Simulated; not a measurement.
# InHg: the cost of one run

Method: DFT PBE, with the methods named in each step.

2 further runs of the same task are left out: 2 that didn't finish.

## (1) The structure to begin with

It takes space group R-3m (No. 166, trigonal). Conventional cell: a = 3.592 Å, b = 3.592 Å, c = 13.072 Å, α = 90.00°, β = 90.00°, γ = 120.00°. In (site symmetry -3m) has 6 Hg at 3.01 Å as nearest neighbours. Hg (site symmetry -3m) is surrounded by 6 In at 3.01 Å.

Structure file:

```cif
data_structure
_symmetry_space_group_name_H-M 'R-3m:H'
_symmetry_Int_Tables_number 166
_cell_length_a 3.5920
_cell_length_b 3.5920
_cell_length_c 13.0720
_cell_angle_alpha 90.000
_cell_angle_beta 90.000
_cell_angle_gamma 120.000
_cell_volume 146.06
loop_
_atom_site_label
_atom_site_type_symbol
_atom_site_symmetry_multiplicity
_atom_site_Wyckoff_symbol
_atom_site_fract_x
_atom_site_fract_y
_atom_site_fract_z
_atom_site_occupancy
In1 In 3 b 0.66667 0.33333 0.83333 1
Hg1 Hg 3 a 0.00000 0.00000 0.00000 1
```

The file gives the conventional cell by its symmetry; the runs use the cell typed in the input.

Atoms are numbered in the order of the input: In1, Hg2.

## (2) Cell and atoms relaxed, PAW

input.yaml reads:

```yaml
crystal:
  lattice:
    - [1.796, 1.0369210835, 4.3573333333]
    - [-1.796, 1.0369210835, 4.3573333333]
    - [0.0, -2.0738421669, 4.3573333333]
  atoms:
    - { symbol: In, position: [0.5, 0.5, 0.5] }
    - { symbol: Hg, position: [0.0, 0.0, 0.0] }
kpoints:
  mp_grid: { grid: [14, 14, 14] }
scf:
  occupations: { method: fermi_dirac, width: 0.05 }
hamiltonian:
  xc: pbe
  pseudopotentials: { kind: paw }
output:
  forces: true
  stress: true
  write_density: true
  write_potential: true
  elf: true
  volumetric_format: npy
relax:
  f_tol: 0.005
  max_steps: 50
  cell: {}
```

Command:

```sh
dft run input.yaml --threads 2 --pin off --max-ram 5120MiB --backend cpu --events-out ev --progress --plain --runs-dir out
```

Q: Estimate wall time and peak memory on 2 threads of Arm Neoverse V2, shared host.

About 29 s, with a peak of 0.57 GiB.
